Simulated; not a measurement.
Computed with DFT PBE, scalar-relativistic, plane waves, PAW. All cells share a 420 eV cutoff and Γ-centred k meshes spaced at most about 0.3 Å⁻¹ (2π included). No spin polarisation.

These are static total energies at zero pressure.

Compare these two cells of BeZn₂O₃, each relaxed at this level.

A.

```
CELL_PARAMETERS angstrom
3.07480 0.00000 0.00000
-1.53740 2.66286 0.00000
0.00000 0.00000 15.39702
ATOMIC_POSITIONS crystal
Be 0.33333 0.66667 0.00419
Be 0.66667 0.33333 0.50419
Zn 0.33333 0.66667 0.66110
Zn 0.66667 0.33333 0.84278
Zn 0.33333 0.66667 0.34278
Zn 0.66667 0.33333 0.16110
O 0.33333 0.66667 0.10760
O 0.33333 0.66667 0.78823
O 0.66667 0.33333 0.97110
O 0.66667 0.33333 0.60760
O 0.33333 0.66667 0.47110
O 0.66667 0.33333 0.28823
```

B.

```
CELL_PARAMETERS angstrom
-1.51235 4.60481 2.21058
1.51235 -4.60481 2.21058
1.51235 4.60481 -2.21058
ATOMIC_POSITIONS crystal
Be 0.00768 0.00768 0.00000
Zn 0.66569 0.00409 0.66160
Zn 0.34248 0.00409 0.33840
O 0.06723 0.21512 0.85211
O 0.36301 0.21512 0.14789
O 0.80390 0.30390 0.50000
```

Task: Which would you expect to be lower, and how large is the difference?

Result: B is lower, by 78 meV/atom. A has Be and Zn ordered on wurtzite sites, space group P6_3mc (No. 186), 10.5 Å³/atom and a gap of 1.56 eV on its mesh; B has Be and Zn ordered on zinc blende sites, space group Imm2 (No. 44), 10.3 Å³/atom and a gap of 1.72 eV. Counting O atoms around Be and Zn (those within 1.25 times the shortest such distance or 1.15 times the sum of covalent radii; a plus sign parts nearer from farther groups), A has Be 1+3, Zn 4 and B has Be 4, Zn 4. In A, around Be lie 1 O at 1.59 Å and 3 O at 1.85 Å; around Zn on its first site lie 4 O at 1.96 Å; O on its first site has 1 Be at 1.59 Å and 3 Zn at 1.96 Å; 3 more sites not described. In B, Be is surrounded by 2 O at 1.64 Å and 2 O at 1.76 Å; Zn has 4 O at 1.98–1.99 Å; O on a site of symmetry m is surrounded by 1 Be at 1.64 Å and 3 Zn at 1.98–1.99 Å; 1 more site not described. Both come from invented guesses. The lowest form computed isn't among them: it has Be and Zn ordered on wurtzite sites, space group Cmc2_1 (No. 36), 10.2 Å³/atom and lies 40 meV/atom below the best shown.

Kohn–Sham gaps at this level usually fall short of measured ones. Cells relaxed within their symmetry can be saddle points. Some structure types and database cells were kept out of the candidates from the start, so a known form may be missing.
